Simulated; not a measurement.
This WF4 structure is the end of a relaxation. The cell was found from a structure generator's guess, not taken from experiment.

Theory: DFT PBE, scalar-relativistic, plane waves, PAW. Cutoff 420 eV, Γ-centred mesh, Gaussian smearing, collinear spin.

```
W F
1.0
    -1.78702    1.78702    4.30756
     1.78702   -1.78702    4.30756
     1.78702    1.78702   -4.30756
W F
1 4
Direct
  0.00000 0.00000 0.00000
  0.50000 0.50000 0.00000
  0.75000 0.25000 0.50000
  0.37601 0.87601 0.50000
  0.12399 0.62399 0.50000
```

Energies over the elements count from the elements' standard structures at the same level (F₂ as a molecule), with no fitted energy shifts.

Question: What space group does it have?

Answer: I-4m2 (No. 119). Conventional cell: a = 3.574 Å, c = 8.615 Å. W is surrounded by 4 F at 2.08 Å, 4 F at 2.53 Å and 4 F at 2.80 Å; around F on a site of symmetry -4m2 lie 4 F at 2.08 Å, 4 W at 2.53 Å and 4 F at 2.80 Å; F on a second site of symmetry -4m2 is surrounded by 12 F at 2.75–2.80 Å and 4 W at 2.80 Å; around F on a site of symmetry 2mm lie 2 W at 2.08 Å, 3 F at 2.08–2.17 Å and 4 F at 2.75 Å.

Question: What is its formation energy per atom?

Answer: −1.02 eV/atom.

Question: Is it a metal?

Answer: Yes, bands cross the Fermi level on the 14×14×14 mesh.

Question: Which magnetic moments does it keep?

Answer: 0.40 μB per atom net, the space between the atoms included; by site: W 1.1 μB.

The last run used collinear spin, a 14×14×14 mesh for its 5-atom cell and Gaussian smearing of 0.10 eV. Spin–orbit coupling, which can matter for W, is left out. The magnetic state reached may not be the lowest. A structure relaxed within its symmetry needn't be a true minimum. Another cell of WF4 relaxed alike, in I-42m, lies 1.07 eV/atom lower, so this cell isn't the stable form at this level.

Wall time of the runs with 5 atoms in the input, where recorded: PBE single point, 19 s; PBE cell relaxation (3 runs), 1.7 to 5.9 min each. They ran on one thread of Arm Neoverse V2. Launch command: `dft run input.yaml --threads 1 --pin off --max-ram 2560MiB --backend cpu --events-out ev --progress --plain --runs-dir out`. Each time covers all that its run computed. The hosts were shared with other jobs. The program was a development build.
